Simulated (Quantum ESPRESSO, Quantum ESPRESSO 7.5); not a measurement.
## C(110), F on both faces, stepped through the number of layers

Aim: how the results for C(110), F on both faces change with the number of layers.

Program: Quantum ESPRESSO 7.5. Level of theory: plane-wave DFT, PBE, GBRV ultrasoft pseudopotentials. Results are calculated unless marked as measured.

**1. The structure**

The structure is cubic, space group Fd-3m (No. 227). Conventional cell: a = 3.570 Å, b = 3.570 Å, c = 3.570 Å, α = 90.00°, β = 90.00°, γ = 90.00°. C has 4 C at 1.55 Å nearest.

Set-up: All atoms relax in a periodic cell with 16 Å of vacuum in the starting cell; runs with a sawtooth field of 0 and 0.1 V/Å and a dipole correction follow on the relaxed atoms, and bands along a path. Fermi-Dirac smearing of 0.002 Ry. The slabs take the lattice constants of the bulk relaxed by the same program.

Members 5, 6, 7 and 8 took the same steps and show in the table alone.

**2. Relaxing cell and ions of the reference**

The bulk crystal is relaxed in cell and atoms; the members are built on its lattice constants.

Contents of ref.vc.in:

```
&control
  prefix = 'ref.vc'
  outdir = './out'
  pseudo_dir = './pseudo'
  nstep = 40
  forc_conv_thr = 0.0003
  calculation = 'vc-relax'
/
&system
  ibrav = 0
  nat = 4
  ntyp = 1
  ecutwfc = 50
  ecutrho = 250
  occupations = 'smearing'
  smearing = 'fd'
  degauss = 0.002
/
&electrons
  conv_thr = 1e-09
  mixing_beta = 0.4
  electron_maxstep = 120
/
&ions
/
&cell
  press_conv_thr = 0.3
/
ATOMIC_SPECIES
  C   12.0110  c_pbe_v1.2.uspp.F.UPF
CELL_PARAMETERS angstrom
  3.57000000000000 0.00000000000000 0.00000000000000
  0.00000000000000 2.52437120883597 0.00000000000000
  0.00000000000000 0.00000000000000 2.52437120883597
ATOMIC_POSITIONS crystal
  C   0.000000000000 0.000000000000 0.000000000000
  C   0.250000000000 0.500000000000 0.000000000000
  C   0.500000000000 0.500000000000 0.500000000000
  C   0.750000000000 0.000000000000 0.500000000000
K_POINTS automatic
  6 9 9 0 0 0
```

The run is started by

```sh
> OMP_NUM_THREADS=1 mpirun -n 4 pw.x -nk 4 -in ref.vc.in > ref.vc.out
```

The program printed:

```text
Program PWSCF v.7.5 starts
[citation notice left out]

     Parallel version (MPI & OpenMP), running on       4 processor cores
     Number of MPI processes:                 4
     Threads/MPI process:                     1

     MPI processes distributed on     1 nodes
[...]
Current dimensions of program PWSCF are:
     Max number of different atomic species (ntypx) = 10
     Max number of k-points (npk) =  40000
     Max angular momentum in pseudopotentials (lmaxx) =  4
     Found identity + ( -0.5000 -0.5000 -0.5000) symmetry
     This is a supercell, fractional translations are disabled
     Message from routine setup:
     using ibrav=0 with symmetry is DISCOURAGED, use correct ibrav instead

     K-points division:     npool     =       4
     Subspace diagonalization in iterative solution of the eigenvalue problem:
     a serial algorithm will be used

     G-vector sticks info
     --------------------
     sticks:   dense  smooth     PW     G-vecs:    dense   smooth      PW
     Sum         633     515    165                10169     7387    1337

     Using Slab Decomposition

     bravais-lattice index     =            0
     lattice parameter (alat)  =       6.7463  a.u.
     unit-cell volume          =     153.5222 (a.u.)^3
     number of atoms/cell      =            4
     number of atomic types    =            1
     number of electrons       =        16.00
     number of Kohn-Sham states=           12
     kinetic-energy cutoff     =      50.0000  Ry
     charge density cutoff     =     250.0000  Ry
     scf convergence threshold =      1.0E-09
     mixing beta               =       0.4000
     number of iterations used =            8  plain     mixing
     energy convergence thresh.=      1.0E-04
     force convergence thresh. =      3.0E-04
     press convergence thresh. =      3.0E-01
     Exchange-correlation= SLA  PW   PBE  PBE
                           (   1   4   3   4   0   0   0)
     nstep                     =           40

     celldm(1)=   6.746322  celldm(2)=   0.000000  celldm(3)=   0.000000
     celldm(4)=   0.000000  celldm(5)=   0.000000  celldm(6)=   0.000000

     crystal axes: (cart. coord. in units of alat)
               a(1) = (   1.000000   0.000000   0.000000 )
               a(2) = (   0.000000   0.707107   0.000000 )
               a(3) = (   0.000000   0.000000   0.707107 )

     reciprocal axes: (cart. coord. in units 2 pi/alat)
               b(1) = (  1.000000  0.000000  0.000000 )
               b(2) = (  0.000000  1.414214  0.000000 )
               b(3) = (  0.000000  0.000000  1.414214 )

     PseudoPot. # 1 for C  read from file:
     ./pseudo/c_pbe_v1.2.uspp.F.UPF
     Pseudo is Ultrasoft + core correction, Zval =  4.0
     Generated by new atomic code, or converted to UPF format
     Using radial grid of  721 points,  4 beta functions with:
                l(1) =   0
                l(2) =   0
                l(3) =   1
                l(4) =   1
     Q(r) pseudized with  8 coefficients,  rinner =    1.100   1.100   1.100

     atomic species   valence    mass     pseudopotential
     C                 4.00    12.01100     C ( 1.00)

      8 Sym. Ops. (no inversion) found

   Cartesian axes

     site n.     atom                  positions (alat units)
         1        C      tau(   1) = (   0.0000000   0.0000000   0.0000000  )
         2        C      tau(   2) = (   0.2500000   0.3535534   0.0000000  )
         3        C      tau(   3) = (   0.5000000   0.3535534   0.3535534  )
         4        C      tau(   4) = (   0.7500000   0.0000000   0.3535534  )

     number of k points=    60  Fermi-Dirac smearing, width (Ry)=  0.0020
                       cart. coord. in units 2pi/alat
        k(    1) = (   0.0000000   0.0000000   0.0000000), wk =   0.0041152
        k(    2) = (   0.0000000   0.0000000   0.1571348), wk =   0.0164609
        k(    3) = (   0.0000000   0.0000000   0.3142697), wk =   0.0164609
        k(    4) = (   0.0000000   0.0000000   0.4714045), wk =   0.0164609
        k(    5) = (   0.0000000   0.0000000   0.6285394), wk =   0.0164609
        k(    6) = (   0.0000000   0.1571348   0.1571348), wk =   0.0164609
        k(    7) = (   0.0000000   0.1571348   0.3142697), wk =   0.0329218
        k(    8) = (   0.0000000   0.1571348   0.4714045), wk =   0.0329218
        k(    9) = (   0.0000000   0.1571348   0.6285394), wk =   0.0329218
        k(   10) = (   0.0000000   0.3142697   0.3142697), wk =   0.0164609
[...]
k(   60) = (  -0.5000000   0.6285394   0.6285394), wk =   0.0164609

     Dense  grid:    10169 G-vectors     FFT dimensions: (  36,  25,  25)

     Smooth grid:     7387 G-vectors     FFT dimensions: (  32,  24,  24)

     Estimated max dynamical RAM per process >      11.75 MB

     Estimated total dynamical RAM >      39.55 MB

     Initial potential from superposition of free atoms

     starting charge      15.9998, renormalised to      16.0000
     Starting wfcs are   16 randomized atomic wfcs

     total cpu time spent up to now is        0.3 secs

     per-process dynamical memory:    12.7 Mb

     Self-consistent Calculation

     iteration #  1     ecut=    50.00 Ry     beta= 0.40
     Davidson diagonalization with overlap
     ethr =  1.00E-02,  avg # of iterations =  2.7

     total cpu time spent up to now is        0.5 secs

     total energy              =     -45.93801402 Ry
     estimated scf accuracy    <       0.22710514 Ry

     iteration #  2     ecut=    50.00 Ry     beta= 0.40
[...]
total energy              =     -45.91817535 Ry
     estimated scf accuracy    <       0.05980020 Ry

     iteration #  3     ecut=    50.00 Ry     beta= 0.40
[...]
total energy              =     -45.92339563 Ry
     estimated scf accuracy    <       0.00052075 Ry

     iteration #  4     ecut=    50.00 Ry     beta= 0.40
[...]
total energy              =     -45.92357455 Ry
     estimated scf accuracy    <       0.00004804 Ry

     iteration #  5     ecut=    50.00 Ry     beta= 0.40
[...]
total energy              =     -45.92358305 Ry
     estimated scf accuracy    <       0.00000122 Ry

     iteration #  6     ecut=    50.00 Ry     beta= 0.40
[...]
total energy              =     -45.92358339 Ry
     estimated scf accuracy    <       0.00000020 Ry

[...]
C                0.2500000095        0.5000000000       -0.0000000000
C                0.5000000000        0.5000000000        0.5000000000
C                0.7499999905       -0.0000000000        0.5000000000
End final coordinates

[...]
Final scf calculation at the relaxed structure.
     The G-vectors are recalculated for the final unit cell
     Results may differ from those at the preceding step.

     G-vector sticks info
     --------------------
     sticks:   dense  smooth     PW     G-vecs:    dense   smooth      PW
     Sum         633     515    165                10169     7387    1337

     Using Slab Decomposition

     bravais-lattice index     =            0
     lattice parameter (alat)  =       6.7463  a.u.
     unit-cell volume          =     153.7207 (a.u.)^3
     number of atoms/cell      =            4
     number of atomic types    =            1
     number of electrons       =        16.00
     number of Kohn-Sham states=           12
     kinetic-energy cutoff     =      50.0000  Ry
     charge density cutoff     =     250.0000  Ry
     scf convergence threshold =      1.0E-09
     mixing beta               =       0.4000
     number of iterations used =            8  plain     mixing
     press convergence thresh. =      3.0E-01
     Exchange-correlation= SLA  PW   PBE  PBE
                           (   1   4   3   4   0   0   0)

     celldm(1)=   6.746322  celldm(2)=   0.000000  celldm(3)=   0.000000
     celldm(4)=   0.000000  celldm(5)=   0.000000  celldm(6)=   0.000000

     crystal axes: (cart. coord. in units of alat)
               a(1) = (   1.000425   0.000000   0.000000 )
               a(2) = (   0.000000   0.707413   0.000000 )
               a(3) = (   0.000000   0.000000   0.707413 )

     reciprocal axes: (cart. coord. in units 2 pi/alat)
               b(1) = (  0.999575  0.000000  0.000000 )
               b(2) = (  0.000000  1.413601 -0.000000 )
               b(3) = (  0.000000 -0.000000  1.413601 )

     PseudoPot. # 1 for C  read from file:
     ./pseudo/c_pbe_v1.2.uspp.F.UPF
     Pseudo is Ultrasoft + core correction, Zval =  4.0
     Generated by new atomic code, or converted to UPF format
     Using radial grid of  721 points,  4 beta functions with:
                l(1) =   0
                l(2) =   0
                l(3) =   1
                l(4) =   1
     Q(r) pseudized with  8 coefficients,  rinner =    1.100   1.100   1.100

     atomic species   valence    mass     pseudopotential
     C                 4.00    12.01100     C ( 1.00)

      8 Sym. Ops. (no inversion) found

   Cartesian axes

     site n.     atom                  positions (alat units)
         1        C      tau(   1) = (   0.0000000   0.0000000   0.0000000  )
         2        C      tau(   2) = (   0.2501062   0.3537067   0.0000000  )
         3        C      tau(   3) = (   0.5002125   0.3537067   0.3537067  )
         4        C      tau(   4) = (   0.7503187   0.0000000   0.3537067  )

     number of k points=    60  Fermi-Dirac smearing, width (Ry)=  0.0020
                       cart. coord. in units 2pi/alat
        k(    1) = (   0.0000000   0.0000000   0.0000000), wk =   0.0041152
        k(    2) = (   0.0000000  -0.0000000   0.1570667), wk =   0.0164609
        k(    3) = (   0.0000000  -0.0000000   0.3141335), wk =   0.0164609
        k(    4) = (   0.0000000  -0.0000000   0.4712002), wk =   0.0164609
        k(    5) = (   0.0000000  -0.0000000   0.6282669), wk =   0.0164609
        k(    6) = (   0.0000000   0.1570667   0.1570667), wk =   0.0164609
        k(    7) = (   0.0000000   0.1570667   0.3141335), wk =   0.0329218
        k(    8) = (   0.0000000   0.1570667   0.4712002), wk =   0.0329218
        k(    9) = (   0.0000000   0.1570667   0.6282669), wk =   0.0329218
        k(   10) = (   0.0000000   0.3141335   0.3141335), wk =   0.0164609
[...]
k(   60) = (  -0.4997876   0.6282669   0.6282669), wk =   0.0164609

     Dense  grid:    10169 G-vectors     FFT dimensions: (  36,  25,  25)

     Smooth grid:     7387 G-vectors     FFT dimensions: (  32,  24,  24)

     Estimated max dynamical RAM per process >      11.83 MB

     Estimated total dynamical RAM >      39.87 MB

     Initial potential from superposition of free atoms

     starting charge      15.9998, renormalised to      16.0000
     Starting wfcs are   16 randomized atomic wfcs

     total cpu time spent up to now is        3.7 secs

     per-process dynamical memory:    12.9 Mb

     Self-consistent Calculation

     iteration #  1     ecut=    50.00 Ry     beta= 0.40
     Davidson diagonalization with overlap
     c_bands:  1 eigenvalues not converged
     ethr =  1.00E-06,  avg # of iterations = 13.4

     total cpu time spent up to now is        4.2 secs

     total energy              =     -45.93614330 Ry
     estimated scf accuracy    <       0.23285052 Ry

[...]
iteration #  8     ecut=    50.00 Ry     beta= 0.40
[...]
End of self-consistent calculation

          k = 0.0000 0.0000 0.0000 (   919 PWs)   bands (ev):

    -8.1258   0.5543   0.5543   6.9998   6.9998  13.2725  13.2725  13.2726
    18.0450  18.0450  18.8538  18.8539

          k = 0.0000-0.0000 0.1571 (   929 PWs)   bands (ev):

    -7.8988   0.6243   0.7581   5.9651   7.1889  12.1088  12.4062  13.1311
    18.2292  19.0842  19.5165  19.7735

          k = 0.0000-0.0000 0.3141 (   935 PWs)   bands (ev):

    -7.2210   0.5190   1.3675   4.2571   7.7409   9.8867  10.5510  12.6823
    18.7712  19.7679  20.9152  21.1614

          k = 0.0000-0.0000 0.4712 (   921 PWs)   bands (ev):

    -6.1039  -0.7328   2.3758   3.9394   7.5985   8.4860   8.6061  11.9014
    19.6286  20.8821  21.8799  22.6041

          k = 0.0000-0.0000 0.6283 (   920 PWs)   bands (ev):

    -4.5753  -2.7064   3.7698   4.9504   5.5259   6.5531   9.6911  10.8508
    20.6815  21.6195  22.3809  24.1830

          k = 0.0000 0.1571 0.1571 (   915 PWs)   bands (ev):

    -7.6722   0.8257   0.8257   6.1614   6.1614  11.8342  11.8343  12.2127
    18.5243  19.7475  19.7475  20.6787

[...]
the Fermi energy is    14.8054 ev

!    total energy              =     -45.92358818 Ry
     estimated scf accuracy    <          3.0E-11 Ry
     smearing contrib. (-TS)   =       0.00000000 Ry
     internal energy E=F+TS    =     -45.92358818 Ry

     The total energy is F=E-TS. E is the sum of the following terms:
     one-electron contribution =      16.01284372 Ry
     hartree contribution      =       3.87464754 Ry
     xc contribution           =     -14.73041199 Ry
     ewald contribution        =     -51.08066745 Ry

     convergence has been achieved in   8 iterations

     Forces acting on atoms (cartesian axes, Ry/au):

     atom    1 type  1   force =     0.00000000    0.00000000    0.00000000
     atom    2 type  1   force =     0.00000013    0.00000000    0.00000000
     atom    3 type  1   force =     0.00000000    0.00000000    0.00000000
     atom    4 type  1   force =    -0.00000013    0.00000000    0.00000000

     Total force =     0.000000     Total SCF correction =     0.000001
     SCF correction compared to forces is large: reduce conv_thr to get better values

     Computing stress (Cartesian axis) and pressure

          total   stress  (Ry/bohr**3)                   (kbar)     P=        0.02
  -0.00000001   0.00000000   0.00000000           -0.00        0.00        0.00
   0.00000000   0.00000019  -0.00000000            0.00        0.03       -0.00
   0.00000000  -0.00000000   0.00000019            0.00       -0.00        0.03

[...]
=------------------------------------------------------------------------------=
   JOB DONE.
=------------------------------------------------------------------------------=
```

Run time: 6 s. Hardware: 4 MPI ranks of Arm Neoverse V2, shared host; peak memory 0.19 GiB; 24 s of CPU time.

Little changed from the start: no atom moved by 0.005 Å and no cell edge by 0.1 %.

 The last row is no step: it is a fresh SCF in the final cell with a new plane-wave basis, -0 meV from the row before.

Read from the output:

* free energy: -624.8222 eV
* Fermi energy: 14.81 eV

(Part 1 of 10 ends here.)

[Logs are printed without paths, hosts, clocks, repeated set-up lines and the standing remarks that a program may print on its own settings, such as how far it seeks lower states.]

[Hosts, paths, dates, database ids (printed as entryN), source tags and the programs' standing remarks are cut or masked in the printed files.]

[Maps of the electrostatic potential energy from the unnamed code leave out the sawtooth potential of an applied field or a dipole correction, so their vacuum need not be flat; planar profiles and work functions include it.]
